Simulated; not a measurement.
The system is SiC.

```
Si C
1.0
     0.00000    2.41751    2.41751
     2.41751    0.00000    2.41751
     2.41751    2.41751    0.00000
Si C
1 1
Direct
  0.00000 0.00000 0.00000
  0.50000 0.50000 0.50000
```

The cell was built by a generator and needn't be a form met in nature.

| Property | Result |
| --- | --- |
| Program | unnamed code |
| Task | relaxation of cell and atoms |
| Functional | revPBE |
| Dispersion | D4 |
| Potentials or basis | built-in PAW |
| Cutoff | 420 eV (not typed: the program's choice for these potentials) |
| k mesh | 10 × 10 × 10 |
| Occupations | fermi-dirac, width 0.05 eV |
| Spin | no spin polarisation |

At the start: volume 14.13 Å³/atom.

Question: Where does the relaxation end?

Answer: It ends after 9 steps and the volume is 7.99 Å³/atom (-43.5 %); space group Fm-3m (No. 225, to 0.05 Å).

The path:
```
step  energy change (eV)  largest force (eV/Å)  volume (Å³)
   1              0.0000                0.0000        28.26
   2             -0.7092                0.0000        24.32
   3             -1.6121                0.0000        20.77
   4             -2.2593                0.0000        17.58
   5             -2.3326                0.0000        15.17
   6             -2.3700                0.0000        15.99
   7             -2.3676                0.0000        15.99
   8             -2.3676                0.0000        15.97
   9             -2.3676                0.0000        15.97
```

Final structure:
```
Si C
1.0
     0.00000    1.99891    1.99891
     1.99891    0.00000    1.99891
     1.99891    1.99891    0.00000
Si C
1 1
Direct
  0.00000 0.00000 0.00000
  0.50000 0.50000 0.50000
```

Caveat: the volume moved by over 15 %; the plane-wave basis is chosen anew once the cell has moved, so the energies of steps on either side of that aren't comparable; pairwise dispersion overbinds metals, which lowers pressure and volume; the PAW data sets come from PBE, with cores solved anew for the run's functional, which leaves a small shift of forces and pressure.

Timing: the revPBE+D4 cell relaxation behind this (2 atoms in its input) took 7.8 s (wall time) on 2 threads of Arm Neoverse V1, with a peak memory of 0.28 GiB. The command was `dft run input.yaml --threads 2 --pin off --max-ram 5632MiB --backend cpu --events-out ev --progress --plain --runs-dir out`. The host was shared, so the time is rough. The program was a development build.
